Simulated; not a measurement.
# NaAu2: a short molecular-dynamics run

What does NaAu2 do over 20 steps of 1.5 fs under a Langevin thermostat at 1200 K? The cell is a distorted structure of 6 atoms, taken as it stands, without a relaxation.

Method: DFT PBE, plane waves, PAW, scalar-relativistic, no spin polarisation.

**1. The structure to begin with**

The cell holds 6 atoms (Au4Na2): a = 5.570 Å, b = 5.575 Å, c = 5.567 Å, α = 59.89°, β = 60.51°, γ = 59.63°.

As a file:

```
CELL_PARAMETERS angstrom
-0.00378 3.91080 3.96646
3.93365 0.01208 3.95060
3.95544 3.91673 -0.00971
ATOMIC_POSITIONS crystal
Na 0.99804 0.99348 0.00377
Na 0.25771 0.24725 0.23597
Au 0.59687 0.62728 0.62685
Au 0.13125 0.63794 0.61357
Au 0.62053 0.63224 0.12759
Au 0.62477 0.14565 0.62067
```

**2. The run**

Input file input.yaml:

```yaml
crystal:
  lattice:
    - [-0.003778, 3.910802, 3.96646]
    - [3.93365, 0.012082, 3.9506]
    - [3.955438, 3.91673, -0.009706]
  atoms:
    - { symbol: Na, position: [0.99804, 0.993477, 0.003766] }
    - { symbol: Na, position: [0.257714, 0.247253, 0.235965] }
    - { symbol: Au, position: [0.596868, 0.627285, 0.626853] }
    - { symbol: Au, position: [0.131247, 0.637944, 0.613568] }
    - { symbol: Au, position: [0.620533, 0.63224, 0.127587] }
    - { symbol: Au, position: [0.624775, 0.14565, 0.620671] }
kpoints:
  mp_grid: { grid: [3, 3, 3] }
magnetization:
  spin_polarized: false
scf:
  occupations: { method: fermi_dirac, width: 0.1 }
hamiltonian:
  pseudopotentials: { kind: paw }
  xc: pbe
basis:
  ecutwfc: 420
md:
  timestep: 1.5
  n_steps: 20
  ensemble: nvt_langevin
  temperature: 1200.0
  initial_velocities: maxwell_boltzmann
  seed: 526103
```

Run with:

```bash
dft run input.yaml --threads 2 --pin off --max-ram 2560MiB --backend cpu --events-out ev --progress --plain --runs-dir out
```

Q: Predict the outcome of this session. Wanted: temperature, first and last step; temperature, second half; potential energy, second half; mean square displacement, second half.

**Answer**, as computed:

| quantity | value |
| --- | --- |
| length | 20 steps of 1.5 fs |
| temperature, first and last step | 1000 and 1108 K |
| temperature, second half | mean 1031 K, from 905 to 1121 K |
| potential energy, second half | +12 meV/atom from the start |
| mean square displacement, second half | Na 0.049, Au 0.006 Å² |

What this shows: Against a set 1200 K the second half averages 1031 K with a spread of 72 K (in equilibrium 6 atoms would scatter by about 400 K, over a far longer run). The farthest move is 0.30 Å, against a mean nearest distance of 2.7 Å at the start: no atom has changed site so far. 30 fs on 6 atoms is far too short and small for converged averages. The k-mesh is coarse.

Run time: the run behind this (6 atoms in its input) took 91 s on 2 threads (processor not recorded). The program was a development build.
